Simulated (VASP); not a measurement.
# B, self-consistent run: which settings are enough?

B, Cm (no. 8), 12 atoms in the cell. R2SCAN; PAW potentials B (PBE set). VASP 6.6.1. The cell is changed on purpose: last atom moved by 0.04 Å along z, cell strained by +1.5% along z.

Wanted: energy within 10 meV/atom; forces within 0.05 eV/Å.

What the run is for: forces.

Caution: the series after EDIFF ran at its loose choice, so their scatter is partly unfinished convergence.

POSCAR:
```
B
1.0
    2.4589500000      1.4196754444      4.2564025000
   -2.4589500000      1.4196754444      4.2564025000
    0.0000000000     -2.8393508888      4.2564025000
B
12
Direct
    0.7788200000      0.7788200000      0.3694000000
    0.3694000000      0.7788200000      0.7788200000
    0.7788200000      0.3694000000      0.7788200000
    0.6306000000      0.2211800000      0.2211800000
    0.2211800000      0.2211800000      0.6306000000
    0.2211800000      0.6306000000      0.2211800000
    0.9898100000      0.9898100000      0.3463900000
    0.3463900000      0.9898100000      0.9898100000
    0.9898100000      0.3463900000      0.9898100000
    0.6536100000      0.0101900000      0.0101900000
    0.0101900000      0.0101900000      0.6536100000
    0.0133695200      0.6567895200      0.0133695200
```

The series start from Plane-wave cutoff (eV): 420; k-point mesh: 6 × 6 × 6; Precision mode (PREC): Accurate; Electronic threshold (eV): 1e-6; Bands in all (NBANDS): 38; Aspherical gradient terms in the spheres (LASPH): yes; Projection operators (LREAL): Auto, ROPT -0.00025; Electronic algorithm: ALGO=Normal; Placing of the Fermi level (EFERMI): EFERMI=MIDGAP; Support grid and gradient cutoff: ADDGRID=False GGA_COMPAT=False. Each series keeps the choices made before it, and each single choice may use up half of a tolerance.

## Plane-wave cutoff (eV)

| Plane-wave cutoff (eV) | Energy less reference (meV/atom) | Forces, largest deviation (eV/Å) | SCF iterations |
|---|---|---|---|
| 260 | 37 | 0.104 | 16 |
| 320 | 8 | 0.011 | 18 |
| 370 | 3 | 0.001 | 18 |
| 420 | 3 | 0.001 | 18 |
| 480 | 3 | 0.002 | 16 |
| 560 | 2 | 0.005 | 16 |
| 670 (reference) | 0 | 0.000 | 17 |

Chosen: 370, the loosest value from which every tighter one stays within half of the tolerance.

## k-point mesh

| k-point mesh | Energy less reference (meV/atom) | Forces, largest deviation (eV/Å) | SCF iterations |
|---|---|---|---|
| 2 × 2 × 2 | 25 | 0.384 | 16 |
| 3 × 3 × 3 | -4 | 0.078 | 18 |
| 4 × 4 × 4 | 1 | 0.006 | 18 |
| 5 × 5 × 5 | 0 | 0.002 | 18 |
| 6 × 6 × 6 | 0 | 0.000 | 18 |
| 7 × 7 × 7 | 0 | 0.000 | 18 |
| 9 × 9 × 9 (reference) | 0 | 0.000 | 18 |

Chosen: 4 × 4 × 4.

## Precision mode (PREC)

| Precision mode (PREC) | Energy less reference (meV/atom) | Forces, largest deviation (eV/Å) | SCF iterations | Time (s) |
|---|---|---|---|---|
| SingleN | 0 | 0.018 | 19 | 16 |
| Normal | 0 | 0.001 | 18 | 16 |
| Accurate (reference) | 0 | 0.000 | 18 | 41 |

Chosen: SingleN.

## Electronic threshold (eV)

| Electronic threshold (eV) | Energy less reference (meV/atom) | Forces, largest deviation (eV/Å) | SCF iterations | Time (s) |
|---|---|---|---|---|
| 0.001 | 0 | 0.002 | 13 | 12 |
| 0.0001 | 0 | 0.000 | 15 | 14 |
| 1e-5 | 0 | 0.000 | 17 | 13 |
| 1e-6 | 0 | 0.000 | 19 | 16 |
| 1e-7 (reference) | 0 | 0.000 | 21 | 14 |

Chosen: 0.001.

## Bands in all (NBANDS)

| Bands in all (NBANDS) | Energy less reference (meV/atom) | Forces, largest deviation (eV/Å) | SCF iterations | Time (s) |
|---|---|---|---|---|
| 19 | 0 | 0.002 | 13 | 5.3 |
| 20 | 0 | 0.002 | 13 | 6.3 |
| 22 | 0 | 0.001 | 13 | 6.4 |
| 27 | 0 | 0.001 | 13 | 6.7 |
| 38 | 0 | 0.000 | 13 | 12 |
| 58 (reference) | 0 | 0.000 | 13 | 11 |

Chosen: 19.

## Aspherical gradient terms in the spheres (LASPH)

| Aspherical gradient terms in the spheres (LASPH) | Energy less reference (meV/atom) | Forces, largest deviation (eV/Å) | SCF iterations | Time (s) |
|---|---|---|---|---|
| yes | 0 | 0.000 | 13 | 5.3 |
| no | 2 | 0.040 | 13 | 3.9 |

Chosen: yes; no other choice that stays within half of the tolerance saves 30 % of the time.

## Projection operators (LREAL)

| Projection operators (LREAL) | Energy less reference (meV/atom) | Forces, largest deviation (eV/Å) | SCF iterations | Time (s) |
|---|---|---|---|---|
| Auto, ROPT -0.005 | 1 | 0.044 | 13 | 5.3 |
| Auto, ROPT -0.002 | 0 | 0.047 | 13 | 5.2 |
| Auto, ROPT -0.001 | 0 | 0.018 | 13 | 5.1 |
| Auto, ROPT -0.0005 | 0 | 0.002 | 13 | 5.4 |
| Auto, ROPT -0.00025 | 0 | 0.001 | 13 | 5.3 |
| Auto, ROPT -0.0001 | 0 | 0.000 | 13 | 6.0 |
| False (reference) | 0 | 0.000 | 13 | 5.2 |

Chosen: Auto, ROPT -0.001.

## Electronic algorithm

| Electronic algorithm | Energy less reference (meV/atom) | Forces, largest deviation (eV/Å) | SCF iterations | Time (s) |
|---|---|---|---|---|
| ALGO=Normal | 0 | 0.000 | 13 | 5.1 |
| ALGO=Fast | 0 | 0.009 | 14 | 6.0 |
| ALGO=VeryFast | 20 | 0.132 | 20 | 7.0 |
| ALGO=All ISEARCH=1 | 0 | 0.007 | 12 | 6.1 |
| ALGO=All ISEARCH=0 | 0 | 0.007 | 12 | 6.6 |
| ALGO=Damped TIME=0.4 | 0 | 0.001 | 19 | 8.2 |
| ALGO=Damped TIME=0.1 | 0 | 0.020 | 29 | 10 |

Chosen: ALGO=Normal.

All of these runs have EDIFF = 0.001, as chosen above, so part of the differences may be unfinished self-consistency or another electronic state.

## Placing of the Fermi level (EFERMI)

| Placing of the Fermi level (EFERMI) | Energy less reference (meV/atom) | Forces, largest deviation (eV/Å) | SCF iterations | Time (s) |
|---|---|---|---|---|
| EFERMI=MIDGAP | 0 | 0.000 | 13 | 5.1 |
| EFERMI=LEGACY | 0 | 0.000 | 13 | 6.3 |

Chosen: EFERMI=MIDGAP.

## Support grid and gradient cutoff

| Support grid and gradient cutoff | Energy less reference (meV/atom) | Forces, largest deviation (eV/Å) | SCF iterations | Time (s) |
|---|---|---|---|---|
| ADDGRID=False GGA_COMPAT=False | 0 | 0.000 | 13 | 5.1 |
| ADDGRID=True GGA_COMPAT=False | 0 | 0.000 | 13 | 6.6 |
| ADDGRID=False GGA_COMPAT=True | 0 | 0.001 | 13 | 5.1 |

Chosen: ADDGRID=False GGA_COMPAT=False.

## All choices together

| Input | Energy less reference (meV/atom) | Forces, largest deviation (eV/Å) |
|---|---|---|
| the program's defaults (naive) | 11 | 0.027 |
| chosen settings | 4 | 0.032 |
| reference settings throughout | 0 | 0.000 |

The tolerance is met.

## The input

INCAR:
```
ADDGRID = F ; ALGO = Normal
EDIFF = 0.001 ; EFERMI = MIDGAP
ENCUT = 370 ; GGA_COMPAT = F
ISIF = 2 ; ISMEAR = 0
KPAR = 8 ; LASPH = T
LCHARG = F ; LMIXTAU = T
LREAL = Auto ; LWAVE = F
METAGGA = R2SCAN ; NBANDS = 19
NELM = 120 ; PREC = SingleN
ROPT = -0.001 ; SIGMA = 0.03
```

KPOINTS:
```
Automatic mesh
0
Gamma
  4 4 4
  0 0 0
```

Commands:
```
cat potpaw_PBE.64/B/POTCAR > POTCAR
mpirun -np 8 vasp_std > vasp.out
```

The chosen input took VASP 6.6.1 5.1 s on 8 cores (Intel Xeon Platinum 8488C (Sapphire Rapids)), a shared host.
